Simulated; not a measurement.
Below is a relaxed structure of Co₂W. The cell was found from a structure generator's guess, not taken from experiment.

Theory: DFT PBE, scalar-relativistic, plane waves, PAW. Cutoff 420 eV, Γ-centred mesh, Gaussian smearing, no spin polarisation.

```yaml
crystal:
  lattice:
    - [-1.32642, 1.32642, 5.25933]
    - [1.32642, -1.32642, 5.25933]
    - [1.32642, 1.32642, -5.25933]
  atoms:
    - { symbol: Co, position: [0.67178, 0.67178, 0.00000] }
    - { symbol: Co, position: [0.32822, 0.32822, 0.00000] }
    - { symbol: W, position: [0.00000, 0.00000, 0.00000] }
```

Formation energies are uncorrected and refer to the elements' standard structures at the same level.

**Question.** What space group does it have?

**Answer.** I4/mmm (No. 139), with Co and W ordered on fcc sites. Conventional cell: a = 2.653 Å, c = 10.519 Å. Co is surrounded by 4 Co at 2.50 Å, 4 W at 2.60 Å and 4 Co at 2.65 Å; W is surrounded by 8 Co at 2.60 Å and 4 W at 2.65 Å.

**Question.** What is its formation energy per atom?

**Answer.** +0.15 eV/atom. It can't be a ground state, since the elements alone are lower.

**Question.** Is it a metal?

**Answer.** Yes, bands cross the Fermi level on the 24×24×24 mesh.

The last run used a 24×24×24 mesh for its 3-atom cell and Gaussian smearing of 0.10 eV. Spin–orbit coupling, which can matter for W, is left out. Trial moments died out on the coarse mesh, so the last step has no spin; another magnetic start might hold. Symmetry constrained the relaxation, so the result can be a saddle point.

Wall-clock times with 3 atoms in the input, where recorded: PBE single point, 33 s; PBE cell relaxation (2 runs), 1.9 to 3.4 min each. They ran on 4 threads of Intel Xeon at 2.5 GHz (Skylake/Cascade Lake). Launch command: `dft run input.yaml --threads 4 --pin off --max-ram 8192MiB --backend cpu --events-out ev --progress --plain --runs-dir out`. This isn't a like-for-like benchmark. The hosts were shared with other jobs. The program was a development build.
